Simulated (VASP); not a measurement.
Crystal: Ti2C.

```
CELL_PARAMETERS angstrom
-2.14000 2.14000 4.29000
2.14000 -2.14000 4.29000
2.14000 2.14000 -4.29000
ATOMIC_POSITIONS crystal
Ti 0.51000 0.01000 0.50000
Ti 0.99000 0.49000 0.50000
Ti 0.76000 0.76000 0.00000
Ti 0.24000 0.24000 0.00000
C 0.75000 0.25000 0.50000
C 0.00000 0.00000 0.00000
```

The cell was built by a generator and needn't be a form met in nature.

| Item | Value |
| --- | --- |
| Program | VASP 6.6.1 |
| Task | relaxation of cell and atoms |
| Functional | PBE |
| Potentials or basis | VASP PAW PBE potentials, release 64 (Ti_sv, C) |
| Cutoff | 520 eV |
| k mesh | 6 × 6 × 6 |
| Occupations | gaussian, width 0.15 eV |
| Spin | no spin polarisation |

At the start: pressure 3.1 GPa; volume 13.10 Å³/atom.

Q: Where does the relaxation end?

A: Over 9 steps the energy falls by 13.5 meV/atom and the volume is 13.40 Å³/atom (+2.3 %); space group I4_1/amd (No. 141, to 0.05 Å).

The path:
```
step  energy change (eV)  largest force (eV/Å)  pressure (GPa)  volume (Å³)
   1              0.0000                0.0397            3.11        78.59
   2             -0.0281                0.5688           -3.79        81.48
   3             -0.0460                0.3355           -2.49        80.33
   4             -0.0454                0.3007           -1.03        80.14
   5             -0.0459                0.3345           -0.71        80.21
   6             -0.0460                0.3433           -1.29        80.27
   7             -0.0698                0.2051            0.55        79.78
   8             -0.0712                0.1775            1.01        79.65
   9             -0.0808                0.0476            0.06        80.41
```

Final structure:
```
Ti C
1.0
    -2.12554    2.12554    4.44950
     2.12554   -2.12554    4.44950
     2.12554    2.12554   -4.44950
Ti C
4 2
Direct
  0.51349 0.01349 0.50000
  0.98651 0.48651 0.50000
  0.76349 0.76349 0.00000
  0.23651 0.23651 0.00000
  0.75000 0.25000 0.50000
  0.00000 0.00000 0.00000
```

The PBE cell relaxation behind this (6 atoms in its input) needed 2.3 min (wall time) on 2 MPI ranks of AMD EPYC 9R45 (Zen 5). The command was `mpirun -np 2 vasp_std > vasp.out`. The host was shared with other jobs.
